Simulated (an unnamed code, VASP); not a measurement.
One calculation of Cr, two programs

INCAR

```
SYSTEM = Cr
ALGO = Normal
EDIFF = 1E-7
ENCUT = 520
GGA = RP
ISIF = 2
ISMEAR = -1
LASPH = .TRUE.
LCHARG = .FALSE.
LREAL = .FALSE.
LWAVE = .FALSE.
NBANDS = 12
NELM = 100
PREC = Accurate
SIGMA = 0.1
```

File KPOINTS:

```
k-points
0
G
  15 15 15
  0 0 0
```

The input POSCAR:

```
Cr
1.0
    2.3257207856      0.0000000000      0.0000000000
    0.0000000000      2.3257207856      0.0000000000
    0.0000000000      0.0000000000      2.3257207856
Cr
1
Direct
    0.0000000000      0.0000000000      0.0000000000
```

Input for the unnamed code:

```yaml
crystal:
  lattice:
    - [2.3257207856, 0.0, 0.0]
    - [0.0, 2.3257207856, 0.0]
    - [0.0, 0.0, 2.3257207856]
  atoms:
    - { symbol: Cr, position: [0.0, 0.0, 0.0] }
hamiltonian:
  xc: rpbe
  pseudopotentials:
    kind: paw
    paw:
      Cr: "pseudopotentials/Cr.paw"
basis:
  ecutwfc: 420
  fft_grid_basis: typed
kpoints:
  mp_grid: { grid: [15, 15, 15], shift: [0, 0, 0] }
magnetization:
  spin_polarized: false
scf:
  occupations: { method: fermi_dirac, width: 0.1 }
  lower_state_search: "off"
output:
  stress: true
```

Alike in both runs: task single point; functional RPBE; k mesh 15 × 15 × 15; occupations fermi-dirac, width 0.1 eV; no spin polarisation.

|  | VASP | unnamed code |
| --- | --- | --- |
| version | VASP 6.6.1 | unnamed code |
| potentials or method | VASP PAW PBE potentials, release 64 (Cr_pv) | plane waves (420 eV) with PAW, scalar-relativistic |
| plane-wave cutoff (eV) | 520 | 420 |
| valence electrons in the cell | 12 | 14 |

|  | VASP | unnamed code | unnamed code less VASP |
| --- | --- | --- | --- |
| pressure (GPa) | 8.4 | 8.6 | +0.13 |

The functional is the same, so the differences come from potentials, cutoffs and numerics. The two sets of potentials don't hold the same shells in valence.

Caveats: the PAW data sets were made with another functional, which shifts forces and pressure a little (VASP); the run has no spin polarisation. Spin polarisation is off, so any magnetic state and its effect on volume and gap are missing.
